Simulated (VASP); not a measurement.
# Ni₃Si: convergence, phonons at the zone centre

Ni₃Si, Pm-3m (no. 221), 4 atoms in the cell. LDA, zone-centre phonons; PAW potentials Ni, Si (LDA set). VASP 6.6.1.

Wanted: optical modes within 5 cm⁻¹.

Geometry: relaxed with this functional.

POSCAR:
```
SiNi3
1.0
    3.4288447904      0.0000000000      0.0000000000
    0.0000000000      3.4288447904      0.0000000000
    0.0000000000      0.0000000000      3.4288447904
Ni Si
3 1
Direct
    0.5000000000      0.5000000000      0.0000000000
    0.5000000000      0.0000000000      0.5000000000
    0.0000000000      0.5000000000      0.5000000000
    0.0000000000      0.0000000000      0.0000000000
```

The series start from Plane-wave cutoff (eV): 350; k mesh: 10x10x10; Smearing width (eV): 0.2; Method: finite differences with symmetry (IBRION 6, NFREE 2, POTIM 0.015); Electronic algorithm: Normal. Each series keeps the choices made before it, and each single choice may use up half of a tolerance.

## Plane-wave cutoff (eV)

| Plane-wave cutoff (eV) | Optical modes, largest deviation (cm⁻¹) | SCF iterations |
|---|---|---|
| 220 | 22.4 | 70 |
| 270 | 0.8 | 69 |
| 350 | 0.1 | 67 |
| 400 | 0.3 | 68 |
| 490 (reference) | 0.0 | 68 |

## k mesh

| k mesh | Optical modes, largest deviation (cm⁻¹) | SCF iterations | Time (s) |
|---|---|---|---|
| 4x4x4 | 5.8 | 69 | 34 |
| 6x6x6 | 0.9 | 70 | 44 |
| 8x8x8 | 0.1 | 70 | 85 |
| 10x10x10 | 0.2 | 69 | 127 |
| 14x14x14 (reference) | 0.0 | 68 | 270 |

## Smearing width (eV)

| Smearing width (eV) | Optical modes, largest deviation (cm⁻¹) | SCF iterations | Time (s) |
|---|---|---|---|
| 0.2 | 0.0 | 70 | 44 |
| 0.1 | 0.5 | 70 | 53 |
| 0.05 | 0.9 | 72 | 59 |
| 0.3 | 1.0 | 70 | 56 |

These runs use the 6 × 6 × 6 mesh, and narrower widths need denser meshes.

## Method

| Method | Optical modes, largest deviation (cm⁻¹) | SCF iterations | Time (s) |
|---|---|---|---|
| finite differences with symmetry (IBRION 6, NFREE 2, POTIM 0.015) | 0.0 | 70 | 44 |
| one displacement (NFREE 1) | 0.1 | 44 | 34 |
| four displacements (NFREE 4) | 0.5 | 120 | 107 |
| perturbation theory (IBRION 8) | 0.2 | 54 | 67 |

## Electronic algorithm

| Electronic algorithm | Optical modes, largest deviation (cm⁻¹) | SCF iterations | Time (s) |
|---|---|---|---|
| Normal | 0.0 | 70 | 44 |
| Fast | 0.1 | 74 | 48 |
| All | 0.6 | 104 | 67 |

## Question

The rows run from the loosest to the tightest (no order: smearing width, method, electronic algorithm). For each series: choose the loosest value from which every tighter one stays within half of the tolerance; where there is no order, keep the first row unless others stay within half of the tolerance and take at least 30 % less time, and then take the fastest.

## Answer

- Plane-wave cutoff (eV): 270
- k mesh: 6x6x6
- Smearing width (eV): 0.2
- Method: finite differences with symmetry (IBRION 6, NFREE 2, POTIM 0.015)
- Electronic algorithm: Normal

## All choices together

| Input | Optical modes, largest deviation (cm⁻¹) |
|---|---|
| program defaults, k mesh 4x4x4 (naive) | 2.8 |
| chosen settings | 1.7 |
| reference settings throughout | 0.0 |

The tolerance is met.

Values of the reference run: Optical modes: 212.6, 212.6, 212.6, 240.9, 240.9, 240.9, 344.9, 344.9, 344.9 cm⁻¹.

## The input

INCAR:
```
  PREC = Accurate
  ENCUT = 270
  EDIFF = 1E-7
  ISMEAR = 1
  SIGMA = 0.2
  LREAL = F
  LASPH = T
  ALGO = Normal
  NELM = 120
  LWAVE = F
  LCHARG = F
  GGA = CA
  ISPIN = 2
  MAGMOM = 1 1 1 0
  LORBIT = 11
  LMAXMIX = 4
  IBRION = 6
  NFREE = 2
  POTIM = 0.015
  NSW = 1
  ISIF = 2
  KPAR = 4
```

KPOINTS:
```
Automatic mesh
0
Gamma
  6 6 6
  0 0 0
```

Commands:
```
cat potpaw_LDA.64/Ni/POTCAR potpaw_LDA.64/Si/POTCAR > POTCAR
mpirun -np 4 vasp_std > vasp.out
```

The naive input happens to agree within the tolerance here, in 11 s.

Limits: smearing widths are judged against 0.2 eV, not against zero width; the cell was relaxed beforehand at a higher cutoff and on a dense mesh; whether these settings would do for relaxing it wasn't tried.

The chosen input took VASP 6.6.1 44 s on 4 cores (Intel Xeon Platinum 8375C @ 2.90GHz (Ice Lake)), a shared host.

## An input that fails: one k point for a small cell

It runs to its end, but against the unchanged starting input it is off by 866.0 cm⁻¹ in the optical modes.

k mesh: 10 × 10 × 10 becomes 1 × 1 × 1.

Changes against the starting input:
```
- KPAR = 4
+ KPAR = 1
```
